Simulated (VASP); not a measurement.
Wanted: the native input for a VASP 6.6.1 run.

```
Task                   : single point
Functional             : PBE
Potentials or basis    : VASP PAW PBE potentials, release 64 (Cs_sv, Br)
Cutoff                 : 520 eV
k mesh                 : 5 × 5 × 5
Occupations            : fermi-dirac, width 0.1 eV
Spin                   : no spin polarisation
Dipole correction      : no
Further INCAR settings : ALGO = Normal; EDIFF = 1e-06; NBANDS = 15
```

The structure of CsBr lies in POSCAR:

```
CsBr
1.0
    0.0000000000      3.3131840000      3.3131840000
    3.3131840000      0.0000000000      3.3131840000
    3.3131840000      3.3131840000      0.0000000000
Cs Br
1 1
Direct
    0.0000000000      0.0000000000      0.0000000000
    0.5000000000      0.5000000000      0.5000000000
```

The cell was built by a generator and needn't be a form met in nature.

One way to write it, as run:

INCAR

```
SYSTEM = CsBr
  ALGO = Normal
  EDIFF = 1E-6
  ENCUT = 520
  GGA = PE
  ISIF = 2
  ISMEAR = -1
  LASPH = .TRUE.
  LCHARG = .FALSE.
  LREAL = .FALSE.
  LWAVE = .FALSE.
  NBANDS = 15
  NELM = 100
  PREC = Accurate
  SIGMA = 0.1
```

KPOINTS

```
k-points
0
G
  5 5 5
  0 0 0
```

Potentials or basis: VASP PAW PBE potentials, release 64 (Cs_sv, Br).

The run is started by

```sh
$ cat potpaw_PBE.64/Cs_sv/POTCAR potpaw_PBE.64/Br/POTCAR > POTCAR
$ mpirun -np 1 vasp_std > vasp.out
```

It gave:

```yaml
Pressure: 8.0 GPa
Band_gap_on_the_k_mesh: 4.57 eV, indirect (least direct gap 4.64 eV)
```

Caveat: spin-orbit coupling is left out, which moves the levels of the heavy elements; an odd mesh through Γ misses points on the zone boundary, where band edges often lie.

Run time: 8 s on 1 thread of AMD EPYC 9R45 96-Core Processor (Zen 5), with other jobs on the host, peak memory 0.17 GiB.
